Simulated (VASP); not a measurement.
## ScBi (rocksalt): one PBE with spin–orbit coupling single-point calculation in two programs

```
CELL_PARAMETERS angstrom
0.00000 3.00691 3.00691
3.00691 0.00000 3.00691
3.00691 3.00691 0.00000
ATOMIC_POSITIONS crystal
Sc 0.00000 0.00000 0.00000
Bi 0.50000 0.50000 0.50000
```

Datasets and cutoffs are each program's own. VASP's cell holds 26 valence electrons and the unnamed code's 26.

Cutoffs: 520 eV in VASP, 420 eV in the unnamed code. k meshes: 8×8×8 and 8×8×8.

|  | VASP | unnamed code |
| --- | --- | --- |
| gap between bands v and c | -1.08 eV (bands overlap: a metal) | -1.07 eV (bands overlap: a metal) |
| least direct gap | 0.03 eV | 0.00 eV |

Band v is the last that the valence electrons fill when counted band by band, and c is the next. Levels in eV from the top of v, the unnamed code:

```tsv
point	v−2	v	c	c+2
Γ	0.00	0.00	0.05	0.39
X	-2.12	-1.07	-1.07	0.80
W	-3.21	-2.77	0.77	0.93
K	-3.42	-1.96	0.04	1.06
L	-2.70	-1.95	0.88	0.90
```

VASP:

| point | v−2 | v | c | c+2 |
| --- | --- | --- | --- | --- |
| Γ | 0.00 | 0.00 | 0.05 | 0.39 |
| X | -2.08 | -1.10 | -1.08 | 0.80 |
| W | -3.23 | -2.80 | 0.78 | 0.93 |
| K | -3.45 | -1.97 | 0.04 | 1.06 |
| L | -2.66 | -1.97 | 0.88 | 0.90 |

Run time: the VASP run behind this (2 atoms in its input) took 2.7 min on one MPI rank of Intel Xeon Platinum 8488C. The command was `mpirun -np 1 vasp_ncl`. The host was shared, so the time is rough.
